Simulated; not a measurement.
Orbital-resolved density of states of SbRh

```xyz
2
Lattice="0.0000 2.9522 2.9522 2.9522 0.0000 2.9522 2.9522 2.9522 0.0000" Properties=species:S:1:pos:R:3 pbc="T T T"
Rh    0.0000    0.0000    0.0000
Sb    1.4761    1.4761    1.4761
```

Atom numbers follow the list: Rh1, Sb2.

The cell was built from the zincblende type and relaxed in the same program, and has space group F-43m; it needn't be a known or the stable phase.

No spin–orbit coupling, which matters for the heavy atoms here.

Computed with DFT, PBE, all-electron LAPW, scalar-relativistic.

Settings: a Γ-centred 11×11×11 k mesh, Fermi–Dirac smearing of 0.08 eV, basis error target 0.25 meV/atom, no spin polarisation.

States per eV for one atom of each kind, in 0.4 eV bins named by their centres, from the Fermi level, projected on a minimal set of Löwdin-orthogonalised atomic shells; orbitals are real harmonics on the Cartesian axes, equal curves share a column, and empty bins are left out, as is all above 6.6 eV, near the top of the computed bands.

Rh1 4d:

```
# E all dz2=dx2-y2 dxz=dyz=dxy
-10.3 0.01 0.00 0.00
-9.9 0.03 0.00 0.01
-9.5 0.16 0.00 0.05
-9.1 0.24 0.00 0.08
-4.7 0.01 0.01 0.00
-4.3 0.47 0.14 0.06
-3.9 1.33 0.24 0.29
-3.5 2.38 0.20 0.66
-3.1 2.65 0.23 0.73
-2.7 1.32 0.05 0.41
-2.3 0.17 0.04 0.03
-1.9 9.09 3.18 0.91
-1.5 0.32 0.08 0.05
-1.1 1.48 0.19 0.37
-0.7 0.65 0.06 0.18
-0.3 0.66 0.09 0.16
0.1 0.56 0.07 0.14
0.5 0.61 0.09 0.14
0.9 0.56 0.08 0.13
1.3 0.47 0.06 0.12
1.7 0.39 0.05 0.10
2.1 0.34 0.04 0.09
2.5 0.24 0.02 0.07
2.9 0.15 0.01 0.04
3.3 0.10 0.01 0.03
3.7 0.06 0.00 0.02
4.1 0.03 0.00 0.01
5.3 0.03 0.00 0.01
5.7 0.05 0.01 0.01
6.1 0.04 0.01 0.01
6.5 0.02 0.00 0.00
```

Sb2 5p:

```
# E all pz=px=py
-10.3 0.01 0.00
-9.9 0.02 0.01
-9.5 0.03 0.01
-9.1 0.01 0.00
-4.7 0.02 0.01
-4.3 0.63 0.21
-3.9 2.00 0.67
-3.5 1.30 0.43
-3.1 1.39 0.46
-2.7 0.69 0.23
-2.3 0.01 0.00
-1.9 0.27 0.09
-1.5 0.03 0.01
-1.1 0.31 0.10
-0.7 0.24 0.08
-0.3 0.46 0.15
0.1 0.55 0.18
0.5 0.73 0.24
0.9 0.80 0.27
1.3 0.79 0.26
1.7 0.76 0.25
2.1 0.74 0.25
2.5 0.55 0.18
2.9 0.35 0.12
3.3 0.25 0.08
3.7 0.16 0.05
4.1 0.08 0.03
4.9 0.01 0.00
5.3 0.06 0.02
5.7 0.16 0.05
6.1 0.11 0.04
6.5 0.09 0.03
```

Rh1 5s:

```
# E all
-10.7 0.01
-10.3 0.12
-9.9 0.18
-9.5 0.24
-9.1 0.08
-4.3 0.11
-3.9 0.27
-3.5 0.12
-3.1 0.09
-2.7 0.04
-1.9 0.09
-1.5 0.01
-1.1 0.11
-0.7 0.05
-0.3 0.04
0.1 0.03
0.5 0.02
0.9 0.02
1.3 0.01
1.7 0.01
2.1 0.01
2.5 0.01
2.9 0.01
3.3 0.01
4.9 0.01
5.3 0.16
5.7 0.45
6.1 0.29
6.5 0.17
```

Sb2 5s:

```
# E all
-10.7 0.01
-10.3 0.20
-9.9 0.50
-9.5 1.41
-9.1 1.69
-4.3 0.01
-3.9 0.04
-3.5 0.01
-1.9 0.03
-1.5 0.01
-1.1 0.11
-0.7 0.07
-0.3 0.07
0.1 0.06
0.5 0.06
0.9 0.05
1.3 0.04
1.7 0.03
2.1 0.03
2.5 0.02
2.9 0.02
3.3 0.01
3.7 0.01
5.3 0.05
5.7 0.12
6.1 0.06
6.5 0.03
```

The run behind this (2 atoms in its input) took 24 s of wall time on one thread (processor not recorded). The command was `dft run input.yaml --threads 1 --pin off --max-ram 2048MiB --backend cpu --events-out ev --progress --plain --runs-dir out`. The program was a development build.
